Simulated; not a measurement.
# Energy ranking of Na2V2Te3 structures

Computed with DFT PBE, scalar-relativistic, plane waves, PAW. Settings: cutoff 420 eV, Γ-centred meshes spaced at most about 0.3 Å⁻¹, and about 0.25 Å⁻¹ or finer for metals (2π included), Gaussian smearing. Spin is collinear in cells that carry moments; the others ran without spin or lost their moments.

Energies over the elements count from the elements' standard structures at the same level, with no fitted energy shifts.

All energies are static (0 K, no zero-point motion). Larger cells and other orderings weren't all tried, so the list isn't exhaustive. The k mesh leaves some 4 meV/atom of noise in the energy of each metallic cell. These runs have no spin–orbit coupling, which can matter for Te. The reference form of Te is held partly by dispersion forces, which this level lacks. The magnetic state reached may not be the lowest.

Invented guesses were relaxed alike, and ends that match in structure, energy and magnetic state were merged. ΔE counts from the first row. Coordination counts Te atoms around Na and V (those within 1.25 times the shortest such distance or 1.15 times the sum of covalent radii; a plus sign parts nearer from farther groups; a slash parts the counts of unlike sites).

```
#  reached from  type and space group  atoms  Å³/atom     coordination  ΔE (meV/atom)  gap on mesh (eV)                                             moments
1   random cell       P-3m1 (No. 164)      7     29.1      Na 3+1, V 4              0              0.00                                     opposed, 1.7 μB
2   random cell       P-3m1 (No. 164)      7     28.0      Na 3+1, V 4             12              0.00                                                none
3   random cell       P-3m1 (No. 164)      7     31.3    Na 3+1, V 1+3             39              0.00                                    parallel, 2.5 μB
4   random cell       P-6m2 (No. 187)      7     25.6  Na 3+3, V 3+2/6             40              0.00  parallel, 2.7 μB, with smaller opposite ones on Te
5   random cell      P4/mmm (No. 123)      7     30.4      Na 4, V 1+4             45              0.00                                    parallel, 2.5 μB
6   random cell      P4/mmm (No. 123)      7     34.1        Na 2, V 5             94              0.00                                                none
7   random cell      P6/mmm (No. 191)      7     27.0    Na 3+2, V 1+6             94              0.00                                                none
```

The lowest: Space group P-3m1 (No. 164), trigonal, a = 4.752 Å, c = 10.411 Å. Na has 3 Te at 2.94 Å, 1 Te at 3.27 Å and 3 Na at 3.53 Å; V is surrounded by 1 Te at 2.58 Å, 3 Te at 2.78 Å and 3 V at 2.89 Å; Te on a site of symmetry -3m has 6 V at 2.78 Å; Te on a site of symmetry 3m is surrounded by 1 V at 2.58 Å, 3 Na at 2.94 Å and 1 Na at 3.27 Å. Its energy over the elements is −0.19 eV/atom. A negative formation energy is needed for stability but isn't enough: competing phases decide. An observed structure of this formula, if there is one, may be missing.

```yaml
crystal:
  lattice:
    - [4.75209, 0.00000, 0.00000]
    - [-2.37604, 4.11543, 0.00000]
    - [0.00000, 0.00000, 10.41125]
  atoms:
    - { symbol: Na, position: [0.33333, 0.66667, 0.89331] }
    - { symbol: Na, position: [0.66667, 0.33333, 0.10669] }
    - { symbol: V, position: [0.33333, 0.66667, 0.45571] }
    - { symbol: V, position: [0.66667, 0.33333, 0.54429] }
    - { symbol: Te, position: [0.00000, 0.00000, 0.50000] }
    - { symbol: Te, position: [0.33333, 0.66667, 0.20786] }
    - { symbol: Te, position: [0.66667, 0.33333, 0.79214] }
```

The second: Space group P-3m1 (No. 164), trigonal, a = 4.650 Å, c = 10.449 Å. Na is surrounded by 3 Te at 2.92 Å, 1 Te at 3.28 Å and 3 Na at 3.43 Å; around V lie 4 Te at 2.57–2.72 Å and 3 V at 2.82 Å; Te on a site of symmetry -3m is surrounded by 6 V at 2.72 Å; around Te on a site of symmetry 3m lie 1 V at 2.57 Å, 3 Na at 2.92 Å and 1 Na at 3.28 Å. Counting Te atoms around Na and V, the first and the second both have Na 3+1, V 4. The first is the arrangement of the second with opposed moments near 1.7 μB. Cells relaxed within their symmetry can be saddle points.

```cif
data_structure
_symmetry_space_group_name_H-M 'P-3m1'
_symmetry_Int_Tables_number 164
_cell_length_a 4.6500
_cell_length_b 4.6500
_cell_length_c 10.4489
_cell_angle_alpha 90.000
_cell_angle_beta 90.000
_cell_angle_gamma 120.000
_cell_volume 195.66
loop_
_atom_site_label
_atom_site_type_symbol
_atom_site_symmetry_multiplicity
_atom_site_Wyckoff_symbol
_atom_site_fract_x
_atom_site_fract_y
_atom_site_fract_z
_atom_site_occupancy
Na1 Na 2 d 0.33333 0.66667 0.89822 1
V1 V 2 d 0.33333 0.66667 0.45815 1
Te1 Te 1 b 0.00000 0.00000 0.50000 1
Te2 Te 2 d 0.33333 0.66667 0.21238 1
```

Some structure types and database cells were kept out of the candidates from the start, so a known form may be missing.
